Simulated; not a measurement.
Input

```yaml
crystal:
  lattice:
    - [6.0380697204, 0.0, 0.0]
    - [-3.0190348602, 5.2291217677, 0.0]
    - [0.0, 0.0, 3.6855866849]
  atoms:
    - { symbol: Tl, position: [1.0, 1.0, 0.0] }
    - { symbol: Tl, position: [0.3333333333, 0.6666666667, 0.5] }
    - { symbol: Tl, position: [0.6666666667, 0.3333333333, 0.5] }
hamiltonian:
  xc: blyp
  pseudopotentials:
    kind: paw
    paw:
      Tl: "pseudopotentials/Tl.paw"
basis:
  ecutwfc: 420
  fft_grid_basis: typed
kpoints:
  mp_grid: { grid: [7, 7, 10], shift: [0, 0, 0] }
magnetization:
  spin_polarized: false
scf:
  occupations: { method: fermi_dirac, width: 0.1 }
  lower_state_search: "off"
output:
  stress: true
```

Output

```
Engine: dft, aarch64-unknown-linux-gnu
Pseudopotentials: kind: paw
Pseudopotential: Tl, paw, valence charge 13, recommended cutoff 420 eV (normal) 
Functional definition: BLYP
  parameter beta = 0.0042
  parameter a = 0.04918
  parameter b = 0.132
  parameter c = 0.2533
  parameter d = 0.349
  exchange = b88_x(beta = beta)
  correlation = lyp_c(a = a, b = b, c = c, d = d)
Crystal: 3 atoms, lattice volume = 116.368 Å³
Basis set: ecut = 420 eV, 2275 PW (Γ), exchange–correlation on 90×90×50 points (8 copies of the dense FFT grid, shifted against one another)
Bands: 24, of which v1, the nominal top of the filled ones, is band 20 counted from 1 (19 counted from 0)
Symmetry: 24 space group operations
Space group: P6/mmm (ITA 191), of the structure as read, at distance tolerance 4.9e-5 Å
k-points: 48 of 490
Non-local potential: Tl, projectors of the file, l = 0: 2, l = 1: 2, l = 2: 2, l = 3: 1
PAW form: soft (Blöchl's): semilocal exchange-correlation on the pseudo side does not see the compensation charge
PAW frozen core: Tl, regenerated for the run's functional, and the local potential with it (the file was generated under x = pbe(κ = 0.804, μ = 0.2195149727645171), c = pbe(β = 0.06672455060314922))
PAW one-centre angular grid: Tl, 590 points (default); XC on 64 Gauss nodes
Initial density: superposition of atomic densities (neutral atoms: chi_scale 0, normalization atom), corrected by the library's trained network
Initial wavefunctions: pseudopotential atomic-orbital guess
Functional: x = b88, c = lyp
SCF iter   1: F=—  HF=-34416.105656 eV  |F-HF|=—  |Δ(HF+E_count)|=         —  Δρ=4.76e-3  dr2=1.86e-2  ethr=1.77e-3  ⟨swp⟩=5.5  Hψ=4672  notcnv=0
SCF iter   2: F=—  HF=-34416.102648 eV  |F-HF|=—  |Δ(HF+E_count)|=   3.01e-3  Δρ=2.47e-3  dr2=6.04e-3  ethr=4.78e-5  ⟨swp⟩=2.2  Hψ=2390  notcnv=0
SCF iter   3: F=—  HF=-34416.104510 eV  |F-HF|=—  |Δ(HF+E_count)|=   1.86e-3  Δρ=6.40e-4  dr2=7.57e-4  ethr=1.55e-5  ⟨swp⟩=2.9  Hψ=2079  notcnv=0
SCF iter   4: F=—  HF=-34416.104955 eV  |F-HF|=—  |Δ(HF+E_count)|=   4.45e-4  Δρ=8.55e-5  dr2=7.76e-6  ethr=1.94e-6  ⟨swp⟩=3.0  Hψ=2242  notcnv=0
SCF iter   5: F=—  HF=-34416.104971 eV  |F-HF|=—  |Δ(HF+E_count)|=   1.56e-5  Δρ=3.67e-5  dr2=2.67e-6  ethr=1.99e-8  ⟨swp⟩=2.0  Hψ=2118  notcnv=0
SCF iter   6: F=—  HF=-34416.104974 eV  |F-HF|=—  |Δ(HF+E_count)|=   3.06e-6  Δρ=1.28e-5  dr2=3.32e-7  ethr=6.85e-9  ⟨swp⟩=2.0  Hψ=2126  notcnv=0
SCF iter   7: F=-34416.104974 eV  HF=-34416.104974 eV  |F-HF|=3.27e-9  |Δ(HF+E_count)|=   4.08e-7  Δρ=3.76e-6  dr2=3.31e-8  ethr=2.56e-10  ⟨swp⟩=4.2  Hψ=3576  notcnv=0
SCF 1 converged in 7 iterations: F = -34416.104974 eV  dr2 = 3.31e-8
SCF converged after 7 iterations
Free energy (F): -34416.104974 eV
Harris-Foulkes:  -34416.104974 eV  (|F-HF|=3.27e-9)
Internal energy: -34416.032331 eV  (E = F + TS)
E sigma→0 (E₀):  -34416.068653 eV
Entropy (-TS):   -0.072644 eV (-24.215 meV/atom)
Fermi energy:    7.256582 eV
--- Per-component energies (eV) ---
  E_band       = -99.768209
  E_kinetic    = 994.347518
  E_local      = -3149.965257  (includes V_loc(G=0)·N_el)
  E_nonlocal   = 946.455264
  E_hartree    = 1165.836482
  E_xc         = -682.253640
  E_vxc        = -414.557714  (∫ρ·V_xc dr)
  E_paw        = -30580.595535  (= ΣΔE_a)
  E_vpaw       = -807.719133  (= ΣTr[D̂ρ^β])
  E_aug_tail   = 0.000089  (compensation charges beyond the density's cutoff)
  E_ewald      = -3109.423301
  E_core_change = -0.433952  (= ΣΔE_core)
  E_smearing   = -0.072644  (= −TS)
  E_closure    = -0.000000  (closes the sum)
  Σ components = -34416.104974   (vs F -34416.104974, Δ=0.00e0)
--- Stress (GPa, compression-positive) ---
       -1.039641      -0.000000       0.000000
        0.000000      -1.039641       0.000000
        0.000000       0.000000      -1.077602
  P = ⅓ Tr σ = -1.0523 GPa (-10.523 kbar)
```

Cost: the BLYP equation of state behind this (3 atoms in its input) took 3.6 s on 2 threads of Arm Neoverse V1. The host was shared, so the time is rough. The program was a development build.
